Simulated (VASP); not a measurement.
# LiH: molecular dynamics with a thermostat

LiH, Fm-3m (no. 225), 16 atoms in the cell. PBE, molecular dynamics; PAW potentials Li, H (PBE set).

Ensemble: NVT; Target temperature (K): 1000.

## Input

INCAR:
```
SYSTEM = LiH
GGA = PE
PREC = Normal
ENCUT = 250
EDIFF = 1E-5
NELMIN = 4
NELM = 60
ALGO = Normal
LREAL = Auto
LASPH = .TRUE.
ISMEAR = 0
SIGMA = 0.05
ISYM = 0
LWAVE = .FALSE.
LCHARG = .FALSE.
IBRION = 0
NSW = 80
POTIM = 0.5
TEBEG = 1000
TEEND = 1000
ISIF = 2
MDALGO = 1
ANDERSEN_PROB = 0.05
RANDOM_SEED = 978216 0 0
KPAR = 2
```

KPOINTS:
```
k-points
0
Monkhorst-Pack
  2 2 2
```

POSCAR:
```
LiH
1.0
    0.0000000000      4.0735000000      4.0735000000
    4.0735000000      0.0000000000      4.0735000000
    4.0735000000      4.0735000000      0.0000000000
Li H
8 8
Direct
    0.0000000000      0.0000000000      0.0000000000
    0.0000000000      0.0000000000      0.5000000000
    0.0000000000      0.5000000000      0.0000000000
    0.0000000000      0.5000000000      0.5000000000
    0.5000000000      0.0000000000      0.0000000000
    0.5000000000      0.0000000000      0.5000000000
    0.5000000000      0.5000000000      0.0000000000
    0.5000000000      0.5000000000      0.5000000000
    0.2500000000      0.2500000000      0.2500000000
    0.2500000000      0.2500000000      0.7500000000
    0.2500000000      0.7500000000      0.2500000000
    0.2500000000      0.7500000000      0.7500000000
    0.7500000000      0.2500000000      0.2500000000
    0.7500000000      0.2500000000      0.7500000000
    0.7500000000      0.7500000000      0.2500000000
    0.7500000000      0.7500000000      0.7500000000
```

Commands:
```
cat potpaw_PBE.64/Li/POTCAR potpaw_PBE.64/H/POTCAR > POTCAR
mpirun -np 2 vasp_std > vasp.out
```

## Result

- Mean temperature (K): 666
- Rise of the mean potential energy above the start (meV/atom): 61.1
- Electronic steps per ionic step after the first: 4.1

Course of the run:

| Time (fs) | Temperature (K) | Potential energy less the first (meV/atom) |
|---|---|---|
| 0 | 1000 | 0.0 |
| 4 | 751 | 10.3 |
| 6 | 474 | 29.8 |
| 10 | 593 | 30.8 |
| 12 | 629 | 34.6 |
| 16 | 637 | 40.2 |
| 18 | 611 | 53.8 |
| 22 | 756 | 67.2 |
| 25 | 673 | 69.8 |
| 28 | 635 | 72.1 |
| 31 | 700 | 85.6 |
| 34 | 587 | 101.1 |
| 37 | 566 | 128.5 |
| 40 | 779 | 136.1 |

REPORT:
```
MDALGO =   1
         ANDERSEN_PROB =  0.05000000
               SCALING =       0
                 CNEXP =     9.000   14.000
           RANDOM_SEED =            978216                0                0

   original number of atomic DOF:         45
   number of independent constraints:      0
   number of active DOF:                  45

========================================
         MD step No.       1
========================================

  Atomic velocities initialized by STEP_tb

  >Energies
                    E_tot             E_pot             E_kin               EPS                ES
   e_b>   -0.46794251E+02   -0.48733162E+02    0.19389114E+01    0.00000000E+00    0.00000000E+00

  >Temperature
               T_sim     T_inst
   tmprt>   1000.000   1000.000

  >Thermostat, num. of collisions:                0

           RANDOM_SEED =            978216              198                0

[... steps left out ...]

========================================
         MD step No.      80
========================================

  >Energies
                    E_tot             E_pot             E_kin               EPS                ES
   e_b>   -0.45044530E+02   -0.46555700E+02    0.15111699E+01    0.00000000E+00    0.00000000E+00

  >Temperature
               T_sim     T_inst
   tmprt>   1000.000    779.391

  >Thermostat, num. of collisions:                0

           RANDOM_SEED =            978216             9520                0
```

OSZICAR:
```
N       E                     dE             d eps       ncg     rms          rms(c)
DAV:   1    -0.207606062410E+02   -0.20761E+02   -0.33106E+03   544   0.382E+02
DAV:   2    -0.486487650709E+02   -0.27888E+02   -0.26631E+02   711   0.775E+01
DAV:   3    -0.502672349908E+02   -0.16185E+01   -0.16145E+01   759   0.190E+01
DAV:   4    -0.502796534521E+02   -0.12418E-01   -0.12416E-01   667   0.187E+00
DAV:   5    -0.502798316047E+02   -0.17815E-03   -0.17814E-03   738   0.220E-01    0.743E+00
DAV:   6    -0.491186599566E+02    0.11612E+01   -0.73779E-01   702   0.372E+00    0.387E+00
DAV:   7    -0.487223189010E+02    0.39634E+00   -0.97611E-01   583   0.453E+00    0.628E-01
DAV:   8    -0.487331958725E+02   -0.10877E-01   -0.21927E-02   575   0.862E-01    0.101E-01
DAV:   9    -0.487331442262E+02    0.51646E-04   -0.62352E-04   680   0.125E-01    0.190E-02
DAV:  10    -0.487331636888E+02   -0.19463E-04   -0.40167E-05   653   0.370E-02    0.968E-03
DAV:  11    -0.487331624176E+02    0.12712E-05   -0.19454E-06   322   0.609E-03
      1 T=  1000. E= -.46794251E+02 F= -.48733162E+02 E0= -.48733162E+02  EK= 0.19389E+01 SP= 0.00E+00 SK= 0.00E+00
[... left out ...]
     77 T=   692. E= -.45209039E+02 F= -.46550707E+02 E0= -.46550707E+02  EK= 0.13417E+01 SP= 0.00E+00 SK= 0.00E+00
     79 T=   769. E= -.45044344E+02 F= -.46534922E+02 E0= -.46534922E+02  EK= 0.14906E+01 SP= 0.00E+00 SK= 0.00E+00
[... last step whole ...]
       N       E                     dE             d eps       ncg     rms          rms(c)
DAV:   1    -0.465552660391E+02   -0.20345E-01   -0.27643E-02   544   0.151E+00    0.335E-02
DAV:   2    -0.465557058356E+02   -0.43980E-03   -0.44028E-03   565   0.404E-01    0.301E-02
DAV:   3    -0.465557014745E+02    0.43611E-05   -0.23442E-05   824   0.270E-02    0.187E-02
DAV:   4    -0.465557000290E+02    0.14455E-05   -0.96628E-06   356   0.186E-02
     80 T=   779. E= -.45044530E+02 F= -.46555700E+02 E0= -.46555700E+02  EK= 0.15112E+01 SP= 0.00E+00 SK= 0.00E+00
```

Limits: 40 fs of 16 atoms are too short for converged averages; the cell is only 4.7 Å across, so each atom moves in step with near copies of itself.

VASP 6.6.1 took 158 s on 2 cores (Intel Xeon 6975P-C (Granite Rapids)), a shared host.
